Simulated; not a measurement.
# Structure optimisation: yttrium, diamond

All numbers below come from DFT, revPBE, plane waves (420 eV) with PAW, scalar-relativistic. (PAW data from PBE, frozen cores regenerated.)

k-point mesh 8×8×8, Fermi-Dirac smearing 0.1 eV, no spin polarisation. Cell and atoms relax.

Starting structure:

```yaml
crystal:
  lattice:
    - [0.0, 3.5454148505, 3.5454148505]
    - [3.5454148505, 0.0, 3.5454148505]
    - [3.5454148505, 3.5454148505, 0.0]
  atoms:
    - { symbol: "Y", position: [0.125, 0.125, 0.125] }
    - { symbol: "Y", position: [0.875, 0.875, 0.875] }
hamiltonian:
  xc: revpbe
  pseudopotentials:
    kind: paw
    paw:
      "Y": "pseudopotentials/Y.paw"
basis:
  ecutwfc: 420
  fft_grid_basis: typed
kpoints:
  mp_grid: { grid: [8, 8, 8], shift: [0, 0, 0] }
magnetization:
  spin_polarized: false
scf:
  occupations: { method: fermi_dirac, width: 0.1 }
relax:
  max_steps: 60
  f_tol: 0.01
  cell: {}
```

Q: What cell does the relaxation end in?

A: Fd-3m with a = 7.344 Å; 49.50 Å³ per atom against 44.57 at the start (11.1 %).

Q: How much energy does the relaxation gain?

A: 7.7 meV per atom.

The revPBE relaxation behind this (2 atoms in its input) took 5.7 s of wall time on 2 threads (processor not recorded). The program was a development build.
